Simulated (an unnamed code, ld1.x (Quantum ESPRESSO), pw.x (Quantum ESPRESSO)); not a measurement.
**What a changed setting does to a pw.x run (fcc Ga)**

Potential: ultrasoft, ld1.x (Quantum ESPRESSO) 7.5, PBEsol; core [Ar] 3d10, reference 4s2 4p1; waves: 4s (bound): rcut 1.40, rcutus 1.75 bohr; 4s channel at -0.35 Ry: rcut 1.40, rcutus 1.75 bohr; 4p (bound): rcut 1.86, rcutus 1.98 bohr; 4p channel at 3.65 Ry: rcut 1.86, rcutus 1.98 bohr; 4d channel at 0.35 Ry: rcut 2.05, rcutus 2.40 bohr; 4d channel at 2.4 Ry: rcut 2.05, rcutus 2.40 bohr; local part: all-electron potential smoothed inside 1.60 bohr (lloc = -2); core correction: Bessel-smoothed model core, default radius (core density twice the valence density); augmentation: PSQ, radius 1.50 bohr.

The reference run (k-mesh 14³, cutoffs 40/320 Ry, Fermi–Dirac 0.01 Ry, mixing_beta 0.4, conv_thr 1e-9, no spin) gives -0.64 GPa at 17.717 Å³/atom, where all-electron LAPW gives 0.07 GPa. This run, with its own iteration cap, changes degauss to 1e-05, a wrong or extreme entry chosen on purpose.

```
&control
  calculation='scf', prefix='x', pseudo_dir='./', outdir='./tmp', tstress=.true., disk_io='none'
/
&system
  ibrav=0, nat=1, ntyp=1, ecutwfc=40, ecutrho=320, nbnd=8,
  occupations='smearing', smearing='fd', degauss=1e-05
/
&electrons
  conv_thr=1e-09, mixing_beta=0.4, electron_maxstep=70
/
ATOMIC_SPECIES
Ga 1.0 Ga.UPF
CELL_PARAMETERS angstrom
  0.00000000 2.06912501 2.06912501
  2.06912501 0.00000000 2.06912501
  2.06912501 2.06912501 0.00000000
ATOMIC_POSITIONS crystal
Ga 0.0000 0.0000 0.0000
K_POINTS automatic
14 14 14 0 0 0
```

```bash
pw.x < Ga.scf.in > Ga.scf.out
```

Task: How does the run end?

Result: It converges in 5 iterations; the free energy moves by +9.7 meV/atom and the pressure by -0.14 GPa. With next to no smearing the run approaches the zero-width result on this mesh, which converges more slowly with k-points.

```
Message from routine setup:
     using ibrav=0 with symmetry is DISCOURAGED, use correct ibrav instead
     lattice parameter (alat)  =       5.5297  a.u.
     unit-cell volume          =     119.5602 (a.u.)^3
     number of electrons       =         3.00
     number of Kohn-Sham states=            8
     kinetic-energy cutoff     =      40.0000  Ry
     charge density cutoff     =     320.0000  Ry
     scf convergence threshold =      1.0E-09
     Exchange-correlation= PBESOL
     number of k points=   104  Fermi-Dirac smearing, width (Ry)=  0.0000
     iteration #  1     ecut=    40.00 Ry     beta= 0.40
     total energy              =     -14.95794846 Ry
     estimated scf accuracy    <       0.00300675 Ry
     iteration #  2     ecut=    40.00 Ry     beta= 0.40
     total energy              =     -14.95759913 Ry
     estimated scf accuracy    <       0.00095594 Ry
     iteration #  3     ecut=    40.00 Ry     beta= 0.40
     total energy              =     -14.95763615 Ry
     estimated scf accuracy    <       0.00000199 Ry
     iteration #  4     ecut=    40.00 Ry     beta= 0.40
     c_bands:  1 eigenvalues not converged
     c_bands:  1 eigenvalues not converged
     c_bands:  1 eigenvalues not converged
     [... 1 repeated lines left out ...]
     total energy              =     -14.95763645 Ry
     estimated scf accuracy    <       0.00000003 Ry
     iteration #  5     ecut=    40.00 Ry     beta= 0.40
     the Fermi energy is     6.4509 ev
!    total energy              =     -14.95763645 Ry
     estimated scf accuracy    <          2.6E-10 Ry
     smearing contrib. (-TS)   =      -0.00000012 Ry
     The total energy is F=E-TS. E is the sum of the following terms:
     one-electron contribution =       2.84095938 Ry
     hartree contribution      =       0.01626623 Ry
     xc contribution           =     -12.53827386 Ry
     ewald contribution        =      -5.27658808 Ry
     convergence has been achieved in   5 iterations
          total   stress  (Ry/bohr**3)                   (kbar)     P=       -7.76
     Message from routine punch:
     Nothing written, as per user request (disk_io='none')
```

The run took about 4.7 s on one core of a shared host (Neoverse-V2, 96 threads, 742 GiB, load 34).
